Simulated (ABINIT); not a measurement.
# TePt (F-43m) in ABINIT: reference runs

Reference runs on TePt: the cell as given and a disturbed copy.

Program: ABINIT 10.8.3 (patched build). These are calculated values, not measurements. Logs are shortened: lines on timing, memory, paths and dates and some standing lists are left out, and cuts for length are marked. The log counts tension as positive stress, the text compression.

**1. The structure**

It takes space group F-43m (No. 216, cubic). The conventional cell has a = 6.490 Å, b = 6.490 Å, c = 6.490 Å, α = 90.00°, β = 90.00°, γ = 90.00°. Around Pt (site symmetry -43m) lie 4 Te at 2.81 Å. Around Te (site symmetry -43m) lie 4 Pt at 2.81 Å.

Measurements of this composition are mostly on another form, of space group No. 166.

**2. Single point, PBE**

File run.abi:

```
# Pseudopotentials
pp_dirpath "./"
pseudos "Pt.GGA_PBE-JTH.xml, Te.GGA_PBE-JTH.xml"

# Structure
structure "poscar:POSCAR"
natom 2

# Plane-wave basis
ecut 16.0
pawecutdg 32.0
pawxcdev 0

# k points
kptopt 1
ngkpt 7 7 7
nshiftk 1
shiftk 0.0 0.0 0.0

# Exchange and correlation
ixc 11

# Bands and occupations
nband 12
occopt 3
tsmear 0.00183747

# SCF cycle
nstep 100
tolvrs 1.0e-9

# Output
iomode 3
prtwf 0
prteig 0
prtebands 0
enunit 1
prtden 1
prtvha 1
prtvclmb 1
prtpot 1
```

File POSCAR:

```
TePt
1.0
    0.0000000000      3.2450425500      3.2450425500
    3.2450425500      0.0000000000      3.2450425500
    3.2450425500      3.2450425500      0.0000000000
Pt Te
1 1
Direct
    0.0000000000      0.0000000000      0.0000000000  Pt
    0.2500000000      0.2500000000      0.2500000000  Te
```

Potentials or basis: JTH PAW PBE v2.0.

On the command line:

```sh
$ abinit run.abi > log 2>&1
```

run.abo:

```text
.Version 10.8.3 of ABINIT
 Symmetries : space group F-4 3 m (#216); Bravais cF (face-center cubic)
================================================================================
 Values of the parameters that define the memory need of the present run
     intxc =       0    ionmov =       0      iscf =      17    lmnmax =      18
     lnmax =       6     mgfft =      32  mpssoang =       3    mqgrid =    3001
     natom =       2  nloc_mem =       2    nspden =       1   nspinor =       1
    nsppol =       1      nsym =      24    n1xccc =       1    ntypat =       2
    occopt =       3   xclevel =       2
       mpw =        1420          nfft =       32768          nkpt =          20
 PAW method is used; the additional fine FFT grid is defined by:
   mgfftf=        48    nfftf =    110592
================================================================================
================================================================================

--------------------------------------------------------------------------------
------------- Echo of variables that govern the present computation ------------
--------------------------------------------------------------------------------
 -outvars: echo values of preprocessed input variables --------
            acell      1.0000000000E+00  1.0000000000E+00  1.0000000000E+00 Bohr
              amu      1.95080000E+02  1.27600000E+02
             ecut      1.60000000E+01 Hartree
           enunit           1
              ixc          11
         kptrlatt        7    0    0      0    7    0      0    0    7
          kptrlen      6.07060955E+01
            natom           2
            nband          12
            ngfft          32      32      32
          ngfftdg          48      48      48
             nkpt          20
            nstep         100
             nsym          24
           ntypat           2
           occopt           3
        pawecutdg      3.20000000E+01 Hartree
         pawxcdev           0
        prtebands           0
           prteig           0
           prtpot           1
         prtvclmb           1
           prtvha           1
            prtwf           0
            rprim      0.0000000000E+00  6.1322416864E+00  6.1322416864E+00
                       6.1322416864E+00  0.0000000000E+00  6.1322416864E+00
                       6.1322416864E+00  6.1322416864E+00  0.0000000000E+00
          spgroup         216
           tolvrs      1.00000000E-09
           tsmear      1.83747000E-03 Hartree
            typat      1  2
           useylm           1
           xangst      0.0000000000E+00  0.0000000000E+00  0.0000000000E+00
                       1.6225212750E+00  1.6225212750E+00  1.6225212750E+00
            xcart      0.0000000000E+00  0.0000000000E+00  0.0000000000E+00
                       3.0661208432E+00  3.0661208432E+00  3.0661208432E+00
             xred      0.0000000000E+00  0.0000000000E+00  0.0000000000E+00
                       2.5000000000E-01  2.5000000000E-01  2.5000000000E-01
            znucl       78.00000   52.00000

================================================================================

 chkinp: Checking input parameters for consistency.

================================================================================
== DATASET  1 ==================================================================

--- !DatasetInfo
iteration_state: {dtset: 1, }
dimensions: {natom: 2, nkpt: 20, mband: 12, nsppol: 1, nspinor: 1, nspden: 1, mpw: 1420, }
cutoff_energies: {ecut:  16.0, pawecutdg:  32.0, }
electrons: {nelect:   1.60000000E+01, charge:   0.00000000E+00, occopt:   3.00000000E+00, tsmear:   1.83747000E-03, }
meta: {optdriver: 0, ionmov: 0, optcell: 0, iscf: 17, paral_kgb: 0, }
...

 Exchange-correlation functional for the present dataset will be:
  GGA: Perdew-Burke-Ernzerhof functional - ixc=11
  J.P.Perdew, K.Burke, M.Ernzerhof, PRL 77, 3865 (1996)

 Real(R)+Recip(G) space primitive vectors, cartesian coordinates (Bohr,Bohr^-1):
 R(1)=  0.0000000  6.1322417  6.1322417  G(1)= -0.0815363  0.0815363  0.0815363
 R(2)=  6.1322417  0.0000000  6.1322417  G(2)=  0.0815363 -0.0815363  0.0815363
 R(3)=  6.1322417  6.1322417  0.0000000  G(3)=  0.0815363  0.0815363 -0.0815363
 Unit cell volume ucvol=  4.6119839E+02 bohr^3
 Angles (23,13,12)=  6.00000000E+01  6.00000000E+01  6.00000000E+01 degrees

 Coarse grid specifications (used for wave-functions):

 getcut: wavevector=  0.0000  0.0000  0.0000  ngfft=  32  32  32
         ecut(hartree)=     16.000   => boxcut(ratio)=   2.04923

 Fine grid specifications (used for densities):

 getcut: wavevector=  0.0000  0.0000  0.0000  ngfft=  48  48  48
         ecut(hartree)=     32.000   => boxcut(ratio)=   2.17354

--- Pseudopotential description ------------------------------------------------
- pspini: atom type   1  psp file is ./Pt.GGA_PBE-JTH.xml
 Pseudopotential format is: paw10
 basis_size (lnmax)=  6 (lmn_size= 18), orbitals=   0   0   1   1   2   2
 Spheres core radius: rc_sph= 2.51621648
 Shapefunction is SIN type: shapef(r)=[sin(pi*r/rshp)/(pi*r/rshp)]**2
 Radius for shape functions =  2.25451594
 Compensation charge density is not taken into account in XC energy/potential

- pspini: atom type   2  psp file is ./Te.GGA_PBE-JTH.xml
 Pseudopotential format is: paw10
 basis_size (lnmax)=  4 (lmn_size=  8), orbitals=   0   0   1   1
 Spheres core radius: rc_sph= 2.31107438
 Shapefunction is SIN type: shapef(r)=[sin(pi*r/rshp)/(pi*r/rshp)]**2
 Radius for shape functions =  2.10488624
 Compensation charge density is not taken into account in XC energy/potential

   2.27291450E+03                                ecore*ucvol(ha*bohr**3)
--------------------------------------------------------------------------------

[... 7 lines left out ...]

     iter   Etot(hartree)      deltaE(h)  residm     nres2
 ETOT  1  -35.264798686896    -3.526E+01 4.124E-02 6.409E+00
 ETOT  2  -35.378097265775    -1.133E-01 7.143E-03 9.246E+00
 ETOT  3  -35.323232625316     5.486E-02 2.327E-03 7.115E-01
 ETOT  4  -35.327769575483    -4.537E-03 4.030E-04 6.850E-02
 ETOT  5  -35.327836224507    -6.665E-05 1.280E-04 6.576E-03
 ETOT  6  -35.327904482560    -6.826E-05 4.112E-05 3.407E-03
 ETOT  7  -35.327899293280     5.189E-06 7.472E-05 1.366E-03
 ETOT  8  -35.327897133408     2.160E-06 3.065E-05 1.813E-04
 ETOT  9  -35.327897661734    -5.283E-07 6.425E-05 5.751E-06
 ETOT 10  -35.327897805645    -1.439E-07 2.805E-05 4.507E-06
 ETOT 11  -35.327897853524    -4.788E-08 5.801E-05 1.611E-06
 ETOT 12  -35.327897853676    -1.522E-10 2.539E-05 3.550E-07
 ETOT 13  -35.327897853671     5.130E-12 5.201E-05 1.687E-08
 ETOT 14  -35.327897853833    -1.619E-10 2.245E-05 1.285E-09
 ETOT 15  -35.327897853856    -2.353E-11 4.534E-05 4.049E-10

 At SCF step   15       nres2   =  4.05E-10 < tolvrs=  1.00E-09 =>converged.

 Cartesian components of stress tensor (hartree/bohr^3)
  sigma(1 1)=  3.38171221E-04  sigma(3 2)=  0.00000000E+00
  sigma(2 2)=  3.38171221E-04  sigma(3 1)=  0.00000000E+00
  sigma(3 3)=  3.38171221E-04  sigma(2 1)=  0.00000000E+00

--- !ResultsGS
iteration_state: {dtset: 1, }
comment   : Summary of ground state results
lattice_vectors:
- [  0.0000000,   6.1322417,   6.1322417, ]
- [  6.1322417,   0.0000000,   6.1322417, ]
- [  6.1322417,   6.1322417,   0.0000000, ]
lattice_lengths: [   8.67230,    8.67230,    8.67230, ]
lattice_angles: [ 60.000,  60.000,  60.000, ] # degrees, (23, 13, 12)
lattice_volume:   4.6119839E+02
convergence: {deltae: -2.353E-11, res2:  4.049E-10, residm:  4.534E-05, diffor: null, }
etotal    :  -3.53278979E+01
entropy   :   0.00000000E+00
fermie    :  -1.17952239E-01
cartesian_stress_tensor: # hartree/bohr^3
- [  3.38171221E-04,   0.00000000E+00,   0.00000000E+00, ]
- [  0.00000000E+00,   3.38171221E-04,   0.00000000E+00, ]
- [  0.00000000E+00,   0.00000000E+00,   3.38171221E-04, ]
pressure_GPa:  -9.9493E+00
xred      :
- [  0.0000E+00,   0.0000E+00,   0.0000E+00, Pt]
- [  2.5000E-01,   2.5000E-01,   2.5000E-01, Te]
cartesian_forces: # hartree/bohr
- [ -2.05826436E-30,   5.14566089E-31,   6.86088119E-31, ]
- [  2.05826436E-30,  -5.14566089E-31,  -6.86088119E-31, ]
force_length_stats: {min:   2.22978639E-30, max:   2.22978639E-30, mean:   2.22978639E-30, }
...

 Integrated electronic density in atomic spheres:
 ------------------------------------------------
 Atom  Sphere_radius  Integrated_density
    1        2.51622          8.38808081
    2        2.31107          2.99615559

================================================================================

 ----iterations are completed or convergence reached----

 Mean square residual over all n,k,spin=   27.927E-08; max=  45.338E-06
 reduced coordinates (array xred) for    2 atoms
       0.000000000000      0.000000000000      0.000000000000
       0.250000000000      0.250000000000      0.250000000000
 rms dE/dt=  9.7919E-30; max dE/dt=  8.4145E-30; dE/dt below (all hartree)
    1      -0.000000000000      0.000000000000      0.000000000000
    2       0.000000000000     -0.000000000000     -0.000000000000

 cartesian coordinates (angstrom) at end:
    1      0.00000000000000     0.00000000000000     0.00000000000000
    2      1.62252127500000     1.62252127500000     1.62252127500000

 cartesian forces (hartree/bohr) at end:
    1     -0.00000000000000     0.00000000000000     0.00000000000000
    2      0.00000000000000    -0.00000000000000    -0.00000000000000
 frms,max,avg= 1.2873678E-30 2.0582644E-30   0.000E+00  0.000E+00  0.000E+00 h/b

 cartesian forces (eV/Angstrom) at end:
    1     -0.00000000000000     0.00000000000000     0.00000000000000
    2      0.00000000000000    -0.00000000000000    -0.00000000000000
 frms,max,avg= 6.6199112E-29 1.0584021E-28   0.000E+00  0.000E+00  0.000E+00 e/A
 length scales=  1.000000000000  1.000000000000  1.000000000000 bohr
              =  0.529177210544  0.529177210544  0.529177210544 angstroms
 Fermi (or HOMO) energy (eV) =  -3.20964   Average Vxc (eV)=  -8.54073
 Eigenvalues (   eV  ) for nkpt=  20  k points:
 kpt#   1, nband= 12, wtk=  0.00292, kpt=  0.0000  0.0000  0.0000 (reduced coord)
 -14.87393   -6.93878   -6.93878   -6.93878   -5.23110   -5.23110   -2.32130   -1.47327
  -1.47327   -1.47327    2.38563    2.38563
 prteigrs : prtvol=0 or 1, do not print more k-points.

--- !EnergyTerms
iteration_state     : {dtset: 1, }
comment             : Components of total free energy in Hartree
kinetic             :  1.02598079156715E+01
hartree             :  8.04192613183165E+00
xc                  : -6.77161171222489E+00
Ewald energy        : -2.93438189201308E+01
psp_core            :  4.92827932396329E+00
local_psp           : -2.38561393747877E+01
PAW spherical_terms :  1.41426628343768E+00
internal            : -3.53272903522392E+01
'-kT*entropy'       : -6.25946752431123E-04
total_energy        : -3.53279162989916E+01
total_energy_eV     : -9.61321575677548E+02
...

--- !EnergyTermsDC
iteration_state     : {dtset: 1, }
comment             : '"Double-counting" decomposition of free energy'
band_energy         : -3.96546002421818E+00
Ewald energy        : -2.93438189201308E+01
psp_core            :  4.92827932396329E+00
xc_dc               : -8.68899856863031E+00
PAW spherical_terms :  1.74272628191206E+00
internal            : -3.53272719071039E+01
'-kT*entropy'       : -6.25946752431123E-04
total_energy_dc     : -3.53278978538564E+01
total_energy_dc_eV  : -9.61321073759849E+02
...

--- !EnergyTermsWithPAWCore
iteration_state     : {dtset: 1, }
comment             : 'Components of total free energy, including PAW core contributions'
Total energy        : -2.52083213348940E+04
Total energy DC     : -2.52083213164489E+04
Total energy (eV)   : -6.85953368456604E+05
Total energy DC (eV): -6.85953367954686E+05
...

 Cartesian components of stress tensor (hartree/bohr^3)
  sigma(1 1)=  3.38171221E-04  sigma(3 2)=  0.00000000E+00
  sigma(2 2)=  3.38171221E-04  sigma(3 1)=  0.00000000E+00
  sigma(3 3)=  3.38171221E-04  sigma(2 1)=  0.00000000E+00

-Cartesian components of stress tensor (GPa)         [Pressure= -9.9493E+00 GPa]
- sigma(1 1)=  9.94934083E+00  sigma(3 2)=  0.00000000E+00
- sigma(2 2)=  9.94934083E+00  sigma(3 1)=  0.00000000E+00
- sigma(3 3)=  9.94934083E+00  sigma(2 1)=  0.00000000E+00

== END DATASET(S) ==============================================================
================================================================================

 -outvars: echo values of variables after computation  --------
            acell      1.0000000000E+00  1.0000000000E+00  1.0000000000E+00 Bohr
           etotal     -3.5327897854E+01
            fcart     -2.0582643557E-30  5.1456608892E-31  6.8608811856E-31
                       2.0582643557E-30 -5.1456608892E-31 -6.8608811856E-31
            rprim      0.0000000000E+00  6.1322416864E+00  6.1322416864E+00
                       6.1322416864E+00  0.0000000000E+00  6.1322416864E+00
                       6.1322416864E+00  6.1322416864E+00  0.0000000000E+00
           strten      3.3817122114E-04  3.3817122114E-04  3.3817122114E-04
                       0.0000000000E+00  0.0000000000E+00  0.0000000000E+00
           xangst      0.0000000000E+00  0.0000000000E+00  0.0000000000E+00
                       1.6225212750E+00  1.6225212750E+00  1.6225212750E+00
             xred      0.0000000000E+00  0.0000000000E+00  0.0000000000E+00
                       2.5000000000E-01  2.5000000000E-01  2.5000000000E-01
 Calculation completed.
```

It took 18 s on 1 thread of Arm Neoverse V1, shared host; peak memory 0.12 GiB.

What came out:

| Property | Result |
| --- | --- |
| Free energy | -961.3211 eV |
| Pressure | -9.9 GPa |
| Band gap on the k mesh | none (metal or under the smearing width) |
| Valence electrons inside the program's atomic spheres | Pt 8.39; Te 3.00 |

The run has no spin-orbit coupling, so splittings on Pt, Te are missing.

**3. Single point, PBE**

File run.py:

```python
import json, os
import numpy as np
from ase.units import GPa
from ase.calculators.abinit import Abinit, AbinitProfile
from ase.io import read

atoms = read('POSCAR')

profile = AbinitProfile(command='abinit', pp_paths=[os.path.abspath('pseudos')])
params = dict(
    pps='pawxml', xc='PBE',
    ecut=435.3822,
    pawecutdg=870.7644,
    pawxcdev=0,
    kptopt=1,
    ngkpt=[7, 7, 7],
    nshiftk=1,
    shiftk=[0.0, 0.0, 0.0],
    ixc=11,
    nband=12,
    occopt=3,
    tsmear=0.05,
    nstep=100,
    tolvrs=1e-09,
    prtwf=0,
    prtden=0,
)

atoms.calc = Abinit(profile=profile, directory='run', **params)
energy = atoms.get_potential_energy()
forces = atoms.get_forces()
stress = atoms.get_stress()
print(f'energy {energy:.6f} eV')
print('forces (eV/A)')
print(np.round(forces, 5))
print('stress (GPa, Voigt, tension positive)', np.round(stress / GPa, 4))
json.dump(dict(energy=energy, forces=forces.tolist(), stress=stress.tolist(), cell=atoms.cell.tolist(), frac=atoms.get_scaled_positions(wrap=False).tolist()), open('results.json', 'w'))
```

File POSCAR:

```
TePt
1.0
    0.0000000000      3.2450425500      3.2450425500
    3.2450425500      0.0000000000      3.2450425500
    3.2450425500      3.2450425500      0.0000000000
Pt Te
1 1
Direct
    0.0000000000      0.0000000000      0.0000000000
    0.2500000000      0.2500000000      0.2500000000
```

Potentials or basis: JTH PAW PBE v2.0.

On the command line:

```sh
$ python run.py
```

Standard output:

```text
energy -961.321576 eV
forces (eV/A)
[[ 0. -0. -0.]
 [-0.  0.  0.]]
stress (GPa, Voigt, tension positive) [9.9493 9.9493 9.9493 0.     0.     0.    ]
```

abinit.in:

```text
ecut 435.3822 eV
ixc 11
kptopt 1
natom 2
nband 12
ngkpt
7 7 7
nshiftk 1
nsppol 1
nstep 100
occopt 3
pawecutdg 870.7644 eV
pawxcdev 0
prtden 0
prtwf 0
shiftk
0.0 0.0 0.0
tolvrs 1e-09
tsmear 0.05 eV
#Definition of the unit cell
acell
1.00000000000000 1.00000000000000 1.00000000000000 Angstrom
rprim
0.00000000000000 3.24504255000000 3.24504255000000
3.24504255000000 0.00000000000000 3.24504255000000
3.24504255000000 3.24504255000000 0.00000000000000
chkprim 0 # Allow non-primitive cells
#Definition of the atom types
ntypat 2
znucl 52 78
#Enumerate different atomic species
typat
 2 1
pseudos "./pseudos/Te.GGA_PBE-JTH.xml,
./pseudos/Pt.GGA_PBE-JTH.xml"
#Definition of the atoms
xcart
0.00000000000000 0.00000000000000 0.00000000000000
3.06612084309374 3.06612084309374 3.06612084309374
chkexit 1 # abinit.exit file in the running directory terminates after the current SCF
```

abinit.abo:

```text
.Version 10.8.3 of ABINIT
 Symmetries : space group F-4 3 m (#216); Bravais cF (face-center cubic)
================================================================================
 Values of the parameters that define the memory need of the present run
     intxc =       0    ionmov =       0      iscf =      17    lmnmax =      18
     lnmax =       6     mgfft =      32  mpssoang =       3    mqgrid =    3001
     natom =       2  nloc_mem =       2    nspden =       1   nspinor =       1
    nsppol =       1      nsym =      24    n1xccc =       1    ntypat =       2
    occopt =       3   xclevel =       2
       mpw =        1420          nfft =       32768          nkpt =          20
 PAW method is used; the additional fine FFT grid is defined by:
   mgfftf=        48    nfftf =    110592
[... 254 lines left out ...]

 -outvars: echo values of variables after computation  --------
            acell      1.8897261259E+00  1.8897261259E+00  1.8897261259E+00 Bohr
           etotal     -3.5327897853E+01
            fcart      9.5213853268E-48 -3.4304405928E-31 -9.5213853268E-48
                      -9.5213853268E-48  3.4304405928E-31  9.5213853268E-48
            rprim      0.0000000000E+00  3.2450425500E+00  3.2450425500E+00
                       3.2450425500E+00  0.0000000000E+00  3.2450425500E+00
                       3.2450425500E+00  3.2450425500E+00  0.0000000000E+00
           strten      3.3817122699E-04  3.3817122699E-04  3.3817122699E-04
                       0.0000000000E+00  0.0000000000E+00  0.0000000000E+00
           xangst      0.0000000000E+00  0.0000000000E+00  0.0000000000E+00
                       1.6225212750E+00  1.6225212750E+00  1.6225212750E+00
             xred      0.0000000000E+00  0.0000000000E+00  0.0000000000E+00
                       2.5000000000E-01  2.5000000000E-01  2.5000000000E-01
 Calculation completed.
```

Wall time 19 s (1 thread of Arm Neoverse V1, shared host); peak memory 0.11 GiB.

Results:

| Property | Result |
| --- | --- |
| Free energy | -961.3211 eV |
| Pressure | -9.9 GPa |
| Band gap on the k mesh | none (metal or under the smearing width) |
| Valence electrons inside the program's atomic spheres | Pt 8.39; Te 3.00 |

(Continued in part 2 of 2.)
